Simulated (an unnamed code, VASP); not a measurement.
## Two plane-wave programs on Y

INCAR

```
SYSTEM = Y
PREC = Accurate ; ENCUT = 600
EDIFF = 1E-6 ; ISMEAR = -1
SIGMA = 0.05 ; LREAL = .False.
LASPH = .True. ; NELM = 100
ALGO = Normal ; ISIF = 3
LWAVE = .False. ; LCHARG = .False.
GGA = PE ; IBRION = 2
NSW = 100 ; EDIFFG = -0.005
```

Contents of KPOINTS:

```
Automatic mesh
0
Gamma
  9 9 9
  0 0 0
```

File POSCAR:

```
Y
1.0
    0.0000000000      3.2195088072      3.2195088072
    3.2195088072      0.0000000000      3.2195088072
    3.2195088072      3.2195088072      0.0000000000
Y
2
Direct
    0.0000000000      0.0000000000      0.0000000000
    0.2500000000      0.2500000000      0.2500000000
```

Input for the unnamed code:

```yaml
crystal:
  lattice:
    - [0.0, 3.2195088072, 3.2195088072]
    - [3.2195088072, 0.0, 3.2195088072]
    - [3.2195088072, 3.2195088072, 0.0]
  atoms:
    - { symbol: "Y", position: [0.0, 0.0, 0.0] }
    - { symbol: "Y", position: [0.25, 0.25, 0.25] }
kpoints:
  mp_grid: { grid: [9, 9, 9] }
scf:
  occupations: { method: fermi_dirac, width: 0.05 }
hamiltonian:
  xc: pbe
  pseudopotentials: { kind: paw }
output:
  forces: true
  stress: true
relax:
  f_tol: 0.005
  max_steps: 80
  cell: {}
```

Alike in both runs: task relaxation of cell and atoms; functional PBE; k mesh 9 × 9 × 9; occupations fermi-dirac, width 0.05 eV; no spin polarisation.

```csv
,VASP,unnamed code
version,VASP 6.6.1,unnamed code
potentials or method,"VASP PAW PBE potentials, release 64 (Y_sv)","PAW with the unnamed code's default frozen-core files, scalar-relativistic"
plane-wave cutoff (eV),600,420
valence electrons in the cell,22,22
```

```csv
,VASP,unnamed code,unnamed code less VASP
relaxed volume (Å³/atom),43.86,43.58,-0.287
relaxed cell length with the largest relative difference (Å),4.987,4.977,-0.0109
energy change over the relaxation (meV/atom),-130,-126,+3.8
```

Caveats: the volume moved by over 15 % (VASP).

How long it took:

|  | unnamed code | VASP |
| --- | --- | --- |
| wall time | 7 s | not given |
| run on | 1 thread | 1 core |
| processor | Arm Neoverse V2 | Intel Xeon 6975P-C (Granite Rapids) |
| launch command | `dft run input.yaml --threads 1 --pin off --max-ram 2048MiB --backend cpu --events-out ev --progress --plain --runs-dir out` | `mpirun -np 1 vasp_std > vasp.out` |

Each run was timed once on a host shared with other jobs, which can slow it. The unnamed code's time covers its whole relaxation, of 4 steps. The unnamed code was a development build.
